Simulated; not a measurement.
Structure optimisation: antimony, simple cubic

Theory: DFT, LDA (PW92), plane waves (420 eV) with PAW, scalar-relativistic. The PAW files were generated under PBE, with cores re-solved for the functional.

k-point mesh 10×10×10, Fermi-Dirac smearing 0.1 eV, no spin polarisation. Cell and atoms relax.

Starting structure:

```yaml
crystal:
  lattice:
    - [3.08488, 0.00000, 0.00000]
    - [0.00000, 3.08488, 0.00000]
    - [0.00000, 0.00000, 3.08488]
  atoms:
    - { symbol: Sb, position: [0.00000, 0.00000, 0.00000] }
```

Task: The pressure at the start is -2.8 GPa. By how much does the volume change?

Result: From 29.36 to 28.06 Å³ per atom, -4.4 %. The final cell has a = 3.039 Å.

Task: How much energy does the relaxation gain?

Result: 11.7 meV per atom.

Time and hardware: the run behind this needed 11 s of wall time on 2 threads of Intel Xeon Platinum 8259CL (Skylake/Cascade Lake). The host was shared, and the program was a development build.
